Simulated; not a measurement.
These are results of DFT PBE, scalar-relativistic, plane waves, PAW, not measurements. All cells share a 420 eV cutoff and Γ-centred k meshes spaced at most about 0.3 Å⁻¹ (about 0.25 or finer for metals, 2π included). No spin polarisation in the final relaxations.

Temperature and zero-point effects are left out. All come from trial cells, and lower structures may exist.

**Question.** Order these relaxed structures of MgZn3Te4 by energy, lowest first, with the energy over the lowest of them.
A.

```
Mg Zn Te
1.0
     4.42348    0.00000    0.00000
     0.00000    4.42348    0.00000
     0.00000    0.00000   12.56381
Mg Zn Te
1 3 4
Direct
  0.50000 0.50000 0.00000
  0.00000 0.00000 0.74242
  0.50000 0.50000 0.50000
  0.00000 0.00000 0.25758
  0.50000 0.00000 0.37888
  0.00000 0.50000 0.13616
  0.50000 0.00000 0.86384
  0.00000 0.50000 0.62112
```

B.

```
Mg Zn Te
1.0
     4.11752    0.00000    0.00000
     0.00000    4.11752    0.00000
     0.00000    0.00000   11.68763
Mg Zn Te
1 3 4
Cartesian
  2.0588 2.0588 0.0000
  0.0000 0.0000 8.7234
  0.0000 0.0000 2.9642
  2.0588 2.0588 5.8438
  0.0000 0.0000 0.0000
  2.0588 2.0588 2.9923
  0.0000 0.0000 5.8438
  2.0588 2.0588 8.6953
```

**Answer.** A (0 meV/atom), B (247 meV/atom). Forms: A Mg and Zn ordered on zinc blende sites, P-4m2; B Mg and Zn ordered on rock salt sites, P4/mmm. Counting Te atoms around Mg and Zn (those within 1.25 times the shortest such distance or 1.15 times the sum of covalent radii, 1.27 where that leaves under three): A has Mg 4, Zn 4; B has Mg 6, Zn 6.

These runs have no spin–orbit coupling, which can matter for Te. Cells relaxed within their symmetry can be saddle points. Some structure types and database cells were kept out of the candidates from the start, so a known form may be missing.

Of two of the runs behind this (PBE cell relaxation; inputs of 8 atoms), the shorter took 4.1 min of wall time and the longer 8.9 min, on one thread of Intel Xeon at 2.5 GHz (Skylake/Cascade Lake). Launch command: `dft run input.yaml --threads 1 --pin off --max-ram 2560MiB --backend cpu --events-out ev --progress --plain --runs-dir out`. The hosts were shared with other jobs. The program was a development build.
